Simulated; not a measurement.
## Pressure against volume in Si2WC3

The cell was found from a proposed guess, not taken from experiment.

All numbers below come from DFT PBE, scalar-relativistic, plane waves, PAW. Plane waves to 420 eV, a 12×12×4 mesh through Γ for the 6-atom cell and 0.02 eV Gaussian smearing; no spin polarisation.

```
Si W C
1.0
     3.01389    0.00000    0.00000
    -1.50694    2.61010    0.00000
     0.00000    0.00000    8.08897
Si W C
2 1 3
Direct
  0.00000 0.00000 0.89798
  0.33333 0.66667 0.58313
  0.00000 0.00000 0.20305
  0.33333 0.66667 0.00311
  0.00000 0.00000 0.67062
  0.33333 0.66667 0.35710
```

The cell was set to several volumes, with shape and atoms relaxed at each where symmetry leaves them free. Pressure is positive in compression, and energies count from the lowest row.

```tsv
row	V (Å³/atom)	P (GPa)	ΔE (meV/atom)	gap on mesh (eV)
1	9.333	40.96	146.0	0.63
2	9.651	?	?	?
3	9.969	17.34	32.7	0.76
4	10.287	8.00	7.7	0.78
5	10.605	-0.01	0.0	0.76
6	10.924	-6.87	7.0	0.75
7	11.242	-12.75	26.6	0.73
8	11.666	-19.28	69.3	0.71
```

Problem. Find B = −V·ΔP/ΔV from rows 4 and 6 and from rows 1 and 3, and from the two its slope B′ and its value B0 at zero pressure.

Solution. Rows 4 and 6 give −(10.287 + 10.924)/2 × (-6.87 − (8.00))/(10.924 − 10.287) = 247.6 GPa at a mean pressure of 0.56 GPa. Rows 1 and 3 give −(9.333 + 9.969)/2 × (17.34 − (40.96))/(9.969 − 9.333) = 358.4 GPa at a mean pressure of 29.15 GPa. So B′ = (358.4 − 247.6)/(29.15 − (0.56)) = 3.88 and B0 = 247.6 − 3.88 × (0.56) = 245.4 GPa. A third-order Birch–Murnaghan fit to all the energies gives B0 = 246.5 GPa and B′ = 4.1.

Problem. Estimate the pressure and energy of row 2.

Solution. From row 5, V0 = 10.605 × (1 + (-0.01)/245.4) = 10.605 Å³/atom. Murnaghan's form P = (B0/B′)·[(V0/V)^B′ − 1] gives (245.4/3.88) × [(10.605/9.651)^3.88 − 1] = 27.93 GPa; the computed pressure is 28.24 GPa, so the estimate is off by -0.31 GPa. The work of compression from row 3, with the mean of the two pressures, gives ΔE = 32.7 + (27.93 + 17.34)/2 × (9.969 − 9.651)/160.2 × 1000 = 77.6 meV/atom (1 eV/Å³ = 160.2 GPa); the computed value is 77.6 meV/atom.

Problem. Fit the gap against pressure through the other rows and estimate it at the computed pressure of row 2.

Solution. Over the 7 rows the mean pressure is 3.9129 GPa and the mean gap is 0.731 eV. The sums of products of deviations are S_xx = 2517 and S_xy = -2.967, so the slope is -2.967/2517 = -0.001179 (r = -0.48, rms misfit 0.04 eV). At 28.24 GPa the line gives 0.731 + (-0.001179) × (28.24 − 3.9129) = 0.70 eV. The computed value is 0.70 eV, so the line is off by 0.00 eV, no more than the largest miss among the fitted rows (0.06 eV). The rows follow a line poorly: the gap bends, or the lowest transition changes along the series.

Spin–orbit coupling, which can matter for W, is left out. Kohn–Sham gaps at this level usually fall short of measured ones. All volumes keep the k mesh of the relaxed cell. A later test with randomly moved atoms came back to the same energy, though modes that don't fit the test's cell weren't probed.

Wall times with 6 atoms in the input, where recorded: PBE cell relaxation (2 runs), 9.4 to 22 s each; PBE fixed-volume relaxation (7 runs), 29 to 34 s each. They ran on one thread of Intel Xeon 6975P-C (Granite Rapids). Launch command: `dft run input.yaml --threads 1 --pin off --max-ram 2560MiB --backend cpu --events-out ev --progress --plain --runs-dir out`. This isn't a like-for-like benchmark. The hosts were shared, and the program was a development build.
